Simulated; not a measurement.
# FeCo3: zone-centre modes

Theory: DFT PBE, scalar-relativistic, plane waves, PAW. Settings: 420 eV plane-wave cutoff, Γ-centred 24×24×6 mesh, Gaussian smearing of 0.20 eV. Collinear spin, site moments 2.4, 1.7, 1.7, 1.7 μB. Phonons by linear response, acoustic sum rule imposed.

Relaxed structure:
```
CELL_PARAMETERS angstrom
2.49642 0.00000 0.00000
-1.24821 2.16196 0.00000
0.00000 0.00000 8.22454
ATOMIC_POSITIONS crystal
Fe 0.33333 0.66667 0.00000
Co 0.33333 0.66667 0.50000
Co 0.66667 0.33333 0.74443
Co 0.66667 0.33333 0.25557
```

It was reached by relaxing an invented guess, and it needn't be the stable form of this composition. In a metal, frequencies depend on the k mesh and the smearing, soft modes most.

Optical modes at Γ:
| frequency (THz) | degeneracy |
| --- | --- |
| 1.59 | 2 |
| 2.52 | 2 |
| 3.81 | 2 |
| 6.45 | 1 |
| 6.62 | 1 |
| 8.24 | 1 |

All 9 optical modes at Γ are real: no displacement of atoms at fixed cell lowers the energy to second order. Strains and modes at other wave vectors aren't tested by this run.

Timing: the PBE phonon run behind this took 30 min of wall time on 4 threads of Intel Xeon at 2.7 GHz, with a peak memory of 5.8 GiB. Command: `dft run input.yaml --threads 4 --pin off --max-ram 8192MiB --backend cpu --events-out ev --progress --plain --runs-dir out`. The host was shared, so the time is rough. The program was a development build.
